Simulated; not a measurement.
Level of theory: DFT PBE, scalar-relativistic, plane waves, PAW. Settings: cutoff 420 eV, Γ-centred meshes spaced at most about 0.3 Å⁻¹, and about 0.25 Å⁻¹ or finer for metals (2π included), Gaussian smearing. No spin polarisation.

All energies are static (0 K, no zero-point motion).

Two relaxed structures of Hf₄N₂O:

A.

Space group P4/mmm (No. 123). a = 4.588 Å, b = 4.588 Å, c = 4.462 Å, α = 90.00°, β = 90.00°, γ = 90.00°
```json
{"atom": "Hf", "site": "1a", "symmetry": "4/mmm", "x": "0.0000", "y": "0.0000", "z": "0.0000"}
{"atom": "Hf", "site": "1c", "symmetry": "4/mmm", "x": "0.5000", "y": "0.5000", "z": "0.0000"}
{"atom": "Hf", "site": "2e", "symmetry": "mmm.", "x": "0.0000", "y": "0.5000", "z": "0.5000"}
{"atom": "N", "site": "2f", "symmetry": "mmm.", "x": "0.0000", "y": "0.5000", "z": "0.0000"}
{"atom": "O", "site": "1b", "symmetry": "4/mmm", "x": "0.0000", "y": "0.0000", "z": "0.5000"}
```

B.

Space group R-3m:H (No. 166). a = 3.251 Å, b = 3.251 Å, c = 31.084 Å, α = 90.00°, β = 90.00°, γ = 120.00°
```json
{"atom": "Hf", "site": "6c", "symmetry": "3m", "x": "0.0000", "y": "0.0000", "z": "0.8751"}
{"atom": "Hf", "site": "6c", "symmetry": "3m", "x": "0.0000", "y": "0.0000", "z": "0.7124"}
{"atom": "N", "site": "6c", "symmetry": "3m", "x": "0.6667", "y": "0.3333", "z": "0.9165"}
{"atom": "O", "site": "3a", "symmetry": "-3m", "x": "0.0000", "y": "0.0000", "z": "0.0000"}
```

Problem. Which is lower in energy, and by how much?

Solution. B is lower, by 49 meV/atom. A has space group P4/mmm (No. 123), 13.4 Å³/atom and no gap on its mesh; B has space group R-3m (No. 166), 13.5 Å³/atom and no gap. Counting N or O atoms around Hf (for each partner element, those within 1.25 times its shortest distance or 1.15 times the sum of covalent radii, where it is the nearest in units of that sum or under 1.3; a slash parts the counts of unlike sites), A has Hf 4/6 and B has Hf 3/6. Both come from invented guesses. The lowest form computed isn't among them: it has space group P-3m1 (No. 164), 13.5 Å³/atom and lies 14 meV/atom below the best shown.

Spin–orbit coupling, which can matter for Hf, is left out. Cells relaxed within their symmetry can be saddle points. Some structure types and database cells were kept out of the candidates from the start, so a known form may be missing.
